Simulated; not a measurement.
What a trial cell of Al3Se relaxes into

Method: DFT PBE, scalar-relativistic, plane waves, PAW. Cutoff 420 eV, Γ-centred k mesh, Gaussian smearing, no spin polarisation in the final step.

Al3Se was placed on the anti-ReO3 structure type (Pm-3m, No. 221), with Se in place of Re, Al in place of O, at a guessed volume.

```yaml
crystal:
  lattice:
    - [4.48102, 0.00000, 0.00000]
    - [0.00000, 4.48102, 0.00000]
    - [0.00000, 0.00000, 4.48102]
  atoms:
    - { symbol: Al, position: [0.50000, 0.00000, 0.00000] }
    - { symbol: Al, position: [0.00000, 0.50000, 0.00000] }
    - { symbol: Al, position: [0.00000, 0.00000, 0.50000] }
    - { symbol: Se, position: [0.00000, 0.00000, 0.00000] }
```

Cell and atoms relax at zero pressure; the relaxation can't lower the symmetry of the start. After a coarse first stage the cell is made exact in the group found at 0.06 Å.

Energies over the elements count from the elements' standard structures at the same level, with no empirical corrections.

**Question.** Describe the relaxed structure.

**Answer.** It keeps Pm-3m (No. 221). The result has the ReO3 structure. Conventional cell: a = 5.209 Å. Around Al lie 2 Se at 2.60 Å; around Se lie 6 Al at 2.60 Å.

```cif
data_structure
_symmetry_space_group_name_H-M 'Pm-3m'
_symmetry_Int_Tables_number 221
_cell_length_a 5.2090
_cell_length_b 5.2090
_cell_length_c 5.2090
_cell_angle_alpha 90.000
_cell_angle_beta 90.000
_cell_angle_gamma 90.000
_cell_volume 141.34
loop_
_atom_site_label
_atom_site_type_symbol
_atom_site_symmetry_multiplicity
_atom_site_Wyckoff_symbol
_atom_site_fract_x
_atom_site_fract_y
_atom_site_fract_z
_atom_site_occupancy
Al1 Al 3 d 0.50000 0.00000 0.00000 1
Se1 Se 1 a 0.00000 0.00000 0.00000 1
```

**Question.** What are its volume, energy, density and gap?

**Answer.** The volume per atom is 35.33 Å³, the density is 1.88 g/cm³ and the energy over the elements is 0.99 eV/atom. The gap on the 10×10×10 mesh is 0 eV (a metal).

The final run used a 10×10×10 mesh on its 4-atom cell and 0.10 eV smearing. The k mesh leaves about 4 meV/atom of noise in metals. Symmetry constrained the relaxation, so the result can be a saddle point.

Cost: 3 runs of about 0.57 core-minutes in all, on Arm Neoverse V2 (shared hosts).